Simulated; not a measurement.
Computed with DFT PBE, scalar-relativistic, plane waves, PAW. Cutoff 420 eV, Γ-centred meshes of about 0.25 Å⁻¹ or finer for metals and 0.3 Å⁻¹ for insulators (2π included), Gaussian smearing. No spin polarisation.

Relaxed structures of Zr2Te3O, with energies over the first row. Coordination counts O or Te atoms around Zr (for each partner element, those within 1.25 times its shortest distance or 1.15 times the sum of covalent radii, where it is the nearest in units of that sum or under 1.3; a plus sign parts groups by distance over the sum of covalent radii; a slash parts the counts of unlike sites).

| # | form | sites | V (Å³/atom) | coordination | ΔE (meV/atom) |
| --- | --- | --- | --- | --- | --- |
| 1 | I4/mmm | Zr 4e; Te 4d, 2a; O 2b | 27.9 | Zr 1+5 | 0 |
| 2 | Amm2 | Zr 2a, 2b; Te 2a, 2a, 2b; O 2b | 24.6 | Zr 8/2+8 | 42 |

A further structure, relaxed alike:

```cif
data_structure
_symmetry_space_group_name_H-M 'Pmm2'
_symmetry_Int_Tables_number 25
_cell_length_a 3.3840
_cell_length_b 5.4031
_cell_length_c 9.8753
_cell_angle_alpha 90.000
_cell_angle_beta 90.000
_cell_angle_gamma 90.000
_cell_volume 180.56
loop_
_atom_site_label
_atom_site_type_symbol
_atom_site_symmetry_multiplicity
_atom_site_Wyckoff_symbol
_atom_site_fract_x
_atom_site_fract_y
_atom_site_fract_z
_atom_site_occupancy
Zr1 Zr 1 b 0.00000 0.50000 0.93443 1
Zr2 Zr 1 a 0.00000 0.00000 0.61775 1
Te1 Te 1 c 0.50000 0.00000 0.86729 1
Te2 Te 1 c 0.50000 0.00000 0.37777 1
Te3 Te 1 d 0.50000 0.50000 0.66244 1
O1 O 1 d 0.50000 0.50000 0.04031 1
```

Q: Where does it fall in the ranking, and at what energy?

A: It is the highest, 74 meV/atom above row 1, with space group Pmm2 (No. 25) and 30.1 Å³/atom. Counting O or Te atoms around Zr, this cell has Zr 2+6/8 and row 1 has Zr 1+5. Zr on its first site has 2 O at 1.99 Å and 6 Te at 3.17–3.26 Å; around Zr on its second site lie 4 Te at 2.91–2.99 Å, 4 Te at 3.22 Å and 2 Zr at 3.38 Å; Te on its first site has 2 Zr at 2.99 Å, 2 O at 3.20 Å, 4 Zr at 3.26 Å and 4 Te at 3.37–3.38 Å; O is surrounded by 2 Zr at 1.99 Å, 2 Te at 3.20 Å, 2 O at 3.38 Å and 1 Te at 3.73 Å; 2 more sites not described.

Weakly bound directions are ill-defined at this level, which has no dispersion term (Pmm2), and this can change margins and order among such cells. These runs have no spin–orbit coupling, which can matter for Te. Trial moments fell under 0.15 μB along the way in I4/mmm, Amm2 and Pmm2; another start might hold them. Row 1 has imaginary phonons (to 46i cm⁻¹ on its k mesh, which matters in a metal), so it may be a saddle point. Other cells relaxed within their symmetry can be saddle points.

Wall times, where recorded: PBE single point (3 runs, 6 atoms), 13 to 44 s each on one thread; PBE cell relaxation (3 runs, 6 atoms), 1.9 to 7.3 min each on one thread; PBE phonon run, 27 min on 3 threads. They ran on Intel Xeon 6975P-C (Granite Rapids). Launch command of the longest: `dft run input.yaml --threads 3 --pin off --max-ram 7680MiB --backend cpu --events-out ev --progress --plain --runs-dir out`. This isn't a like-for-like benchmark. The hosts were shared with other jobs. The program was a development build.
